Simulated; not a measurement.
TiAs:

```xyz
2
Lattice="3.5863 0.0000 0.0000 0.0000 3.5863 0.0000 0.0000 0.0000 2.8093" Properties=species:S:1:pos:R:3 pbc="T T T"
Ti    0.0000    0.0000    0.0000
As    1.7932    1.7932    0.0000
```

The cell was built by a generator and needn't be a form met in nature.

- Program: an electronic-structure code
- Task: relaxation of cell and atoms
- Functional: PBEsol0
- Potentials or basis: built-in PAW
- Cutoff: 420 eV (not typed: the program's choice for these potentials)
- k mesh: 4 × 4 × 5
- Occupations: fermi-dirac, width 0.05 eV
- Spin: no spin polarisation

At the start: volume 18.07 Å³/atom.

Q: How do energy, volume and symmetry change on relaxing?

A: It ends after 5 steps and the volume is 18.42 Å³/atom (+1.9 %); space group P4/mmm (No. 123, to 0.05 Å).

The path:
```
step  energy change (eV)  largest force (eV/Å)  volume (Å³)
   1              0.0000                0.0000        36.13
   2             -0.0639                0.0000        36.99
   3             -0.0642                0.0000        36.88
   4             -0.0642                0.0000        36.84
   5             -0.0645                0.0000        36.84
```

Final structure:
```
Ti As
1.0
     3.54242    0.00000    0.00000
     0.00000    3.54242    0.00000
     0.00000    0.00000    2.93547
Ti As
1 1
Direct
  0.00000 0.00000 0.00000
  0.50000 0.50000 0.00000
```

Caveat: the k mesh is coarse (spacing up to 0.45 Å⁻¹), so the values aren't converged, least of all with exact exchange; the plane-wave basis is chosen anew once the cell has moved, so the energies of steps on either side of that aren't comparable; the PAW data sets come from PBE, with cores solved anew for the run's functional, which leaves a small shift of forces and pressure.

The PBEsol0 cell relaxation behind this (2 atoms in its input) took 51 s (wall time) on one NVIDIA H100 GPU, with 2 threads of AMD EPYC 7R13 (Zen 3). The host was shared, and the program was a development build.
